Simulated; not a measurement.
Be started in the widest void in zincblende BN, 65 atoms, charge +2

All numbers below come from DFT, PBEsol, PAW, plane waves.

Command:

```sh
dft run in.yaml --threads 7 --pin off --max-ram 13300MiB --runs-dir r --events-out ev --progress --plain
```

The input less its lattice and atoms:

```yaml
crystal:
  symmetry: { detect: false }
kpoints:
  mp_grid: { grid: [1, 1, 1], shift: [0.25, 0.25, 0.25] }
hamiltonian:
  xc: pbesol
total_charge: 2
scf:
  occupations: { method: fermi_dirac, width: 0.01 }
relax:
  f_tol: 0.03
  max_steps: 80
  escape_saddle: false
  adjacent_minimum: "off"
output:
  forces: true
  eigenvalues: true
  populations: true
  charged_corrections: { epsilon: 7.1 }
```

Start:

```
B N Be
1.0
     7.21159    0.00000    0.00000
     0.00000    7.21159    0.00000
     0.00000    0.00000    7.21159
B N Be
32 32 1
Direct
  0.00137 0.99368 0.99845
  0.99838 0.99661 0.50577
  0.99918 0.49970 0.99814
  0.00086 0.50433 0.50110
  0.50117 0.99971 0.99596
  0.50211 0.99916 0.50238
  0.50152 0.49444 0.99919
  0.50163 0.49686 0.50026
  0.24591 0.25342 0.99716
  0.24894 0.25183 0.50053
  0.25107 0.75184 0.00569
  0.25150 0.75184 0.49766
  0.75072 0.24779 0.99101
  0.74542 0.24724 0.50429
  0.75244 0.75223 0.99771
  0.75112 0.74606 0.50082
  0.24836 0.00050 0.24594
  0.25245 0.00040 0.74720
  0.24628 0.50128 0.25069
  0.25305 0.50226 0.75180
  0.74789 0.00377 0.24618
  0.74781 0.00115 0.75217
  0.74848 0.49995 0.25172
  0.75341 0.50000 0.75507
  0.00178 0.24504 0.25025
  0.99975 0.24917 0.75201
  0.00302 0.75099 0.24982
  0.01002 0.75402 0.74785
  0.50497 0.25235 0.24748
  0.49824 0.25276 0.75057
  0.49649 0.74495 0.24890
  0.50237 0.75127 0.75292
  0.12525 0.13083 0.13031
  0.12444 0.12151 0.62256
  0.12649 0.62680 0.12454
  0.12532 0.62687 0.62511
  0.62292 0.12649 0.12677
  0.62845 0.11799 0.62440
  0.61972 0.62035 0.13038
  0.62740 0.62383 0.62625
  0.37565 0.37781 0.12327
  0.36873 0.37882 0.62067
  0.37853 0.87591 0.12427
  0.37605 0.87482 0.62425
  0.87820 0.38306 0.12517
  0.87333 0.37732 0.61871
  0.87764 0.86916 0.12759
  0.87304 0.87357 0.62676
  0.37439 0.12646 0.37643
  0.37614 0.12564 0.87320
  0.37602 0.62152 0.37875
  0.37477 0.62454 0.87873
  0.87925 0.12615 0.37301
  0.87283 0.12548 0.87783
  0.87749 0.62560 0.37784
  0.87008 0.62433 0.87288
  0.12517 0.37402 0.37223
  0.12203 0.38051 0.87632
  0.12897 0.87328 0.37536
  0.12484 0.87658 0.87042
  0.62193 0.37489 0.37200
  0.62771 0.37412 0.87196
  0.62666 0.87595 0.37774
  0.62662 0.87857 0.87147
  0.37610 0.37927 0.37088
```

Steps:

```
 step  energy less the first (eV)  largest force component (eV/Å)
start                       0.000                           5.546
    1                      -2.968                           2.581
    2                      -3.844                           0.161
    3                      -3.851                           0.044
    4                      -3.851                           0.040
    5                      -3.851                           0.034
    6                      -3.851                           0.007
```

A structure on the way, about -2.97 eV from the start:

```
B N Be
1.0
     7.21159    0.00000    0.00000
     0.00000    7.21159    0.00000
     0.00000    0.00000    7.21159
B N Be
32 32 1
Direct
  0.99918 0.99633 0.99695
  0.99907 0.99920 0.50208
  0.99841 0.49684 0.99886
  0.99788 0.50380 0.50215
  0.49970 0.99777 0.99771
  0.50333 0.99914 0.50227
  0.50150 0.49931 0.00021
  0.50774 0.50577 0.50674
  0.24705 0.24918 0.99961
  0.24425 0.24544 0.50741
  0.25044 0.74977 0.00089
  0.24906 0.75212 0.49940
  0.75148 0.24828 0.99336
  0.75096 0.24834 0.50408
  0.75323 0.75128 0.99710
  0.75226 0.75096 0.50000
  0.24853 0.99982 0.24781
  0.25065 0.99847 0.74990
  0.24039 0.50691 0.24366
  0.25022 0.50214 0.75105
  0.75042 0.00003 0.24836
  0.74807 0.00024 0.74989
  0.75061 0.50128 0.24850
  0.75237 0.50165 0.75429
  0.00146 0.24505 0.24922
  0.99925 0.24920 0.75254
  0.99875 0.75215 0.24875
  0.00428 0.75270 0.74843
  0.51163 0.24476 0.24272
  0.50060 0.24964 0.75344
  0.49970 0.74810 0.24676
  0.50122 0.75264 0.75150
  0.12526 0.12605 0.12777
  0.12241 0.12093 0.62777
  0.12216 0.62943 0.12158
  0.12390 0.62644 0.62526
  0.62845 0.12140 0.12315
  0.62759 0.12350 0.62393
  0.62340 0.62391 0.12732
  0.62945 0.62938 0.62791
  0.37645 0.37589 0.12551
  0.37336 0.37666 0.62257
  0.37466 0.87447 0.12415
  0.37522 0.87590 0.62400
  0.87685 0.37767 0.12576
  0.87461 0.37650 0.62393
  0.87631 0.87273 0.12391
  0.87584 0.87673 0.62459
  0.37583 0.12803 0.37677
  0.37513 0.12487 0.87481
  0.37556 0.62271 0.37617
  0.37563 0.62400 0.87484
  0.87750 0.12649 0.37282
  0.87279 0.12558 0.87533
  0.87558 0.62581 0.37678
  0.87307 0.62326 0.87509
  0.12703 0.37497 0.37404
  0.12503 0.37587 0.87671
  0.12710 0.87351 0.37418
  0.12320 0.87501 0.87289
  0.62311 0.37555 0.37394
  0.62581 0.37535 0.87462
  0.62519 0.87576 0.37595
  0.62585 0.87716 0.87355
  0.37682 0.37889 0.37155
```

End:

```xyz
65
Lattice="7.2116 0.0000 0.0000 0.0000 7.2116 0.0000 0.0000 0.0000 7.2116" Properties=species:S:1:pos:R:3 pbc="T T T"
B     7.2090    7.2077    7.2050
B     7.1969    7.1957    3.6022
B     7.1969    3.6048    7.1930
B     7.2018    3.6218    3.6191
B     3.6061    7.1957    7.1930
B     3.6230    7.2005    3.6191
B     3.6231    3.6218    7.1978
B     3.7022    3.7003    3.6981
B     1.7875    1.7863    7.1962
B     1.7147    1.7133    3.6875
B     1.8039    5.4246    7.1934
B     1.7896    5.4210    3.6191
B     5.4259    1.8026    7.1934
B     5.4223    1.7882    3.6192
B     5.4136    5.4123    7.2065
B     5.4282    5.4269    3.6037
B     1.7876    7.1988    1.7837
B     1.8038    7.1961    5.4219
B     1.7145    3.6903    1.7105
B     1.7896    3.6218    5.4184
B     5.4258    7.1961    1.7999
B     5.4136    7.2091    5.4097
B     5.4224    3.6218    1.7856
B     5.4282    3.6064    5.4243
B     7.2000    1.7863    1.7837
B     7.1973    1.8026    5.4219
B     7.1972    5.4246    1.8000
B     7.2104    5.4123    5.4096
B     3.6914    1.7133    1.7107
B     3.6231    1.7883    5.4184
B     3.6231    5.4210    1.7857
B     3.6076    5.4269    5.4243
N     0.9019    0.9006    0.8980
N     0.8772    0.8760    4.5354
N     0.8771    4.5381    0.8733
N     0.9036    4.5118    4.5092
N     4.5393    0.8760    0.8735
N     4.5130    0.9023    4.5092
N     4.5130    4.5118    0.8997
N     4.5423    4.5411    4.5385
N     2.7063    2.7051    0.8981
N     2.7098    2.7085    4.5093
N     2.7081    6.3122    0.9004
N     2.7085    6.3131    4.5081
N     6.3135    2.7069    0.9005
N     6.3143    2.7073    4.5081
N     6.3136    6.3125    0.9006
N     6.3146    6.3134    4.5083
N     2.7063    0.9008    2.7025
N     2.7081    0.9031    6.3096
N     2.7097    4.5119    2.7059
N     2.7086    4.5107    6.3105
N     6.3135    0.9031    2.7043
N     6.3137    0.9032    6.3098
N     6.3144    4.5107    2.7047
N     6.3146    4.5109    6.3107
N     0.9021    2.7051    2.7024
N     0.9043    2.7068    6.3096
N     0.9042    6.3122    2.7043
N     0.9045    6.3125    6.3098
N     4.5130    2.7086    2.7060
N     4.5120    2.7073    6.3105
N     4.5120    6.3131    2.7047
N     4.5121    6.3134    6.3107
Be    2.7114    2.7107    2.7074
```

The run converged.

Time: 19 s of wall time on 7 threads of a Neoverse-V2 processor, on a host shared with other runs; peak host memory 0.87 GiB.

How much energy did the relaxation gain, and which atom moved most?

3.85 eV in 6 steps, from a start with small random displacements (neighbours that lie too close to an added atom are first pushed off); atom 8 (B) moved 0.17 Å, the median atom 0.04 Å (drift of the whole cell removed).

The one k point has no symmetry partners, which can distort the end along one axis.
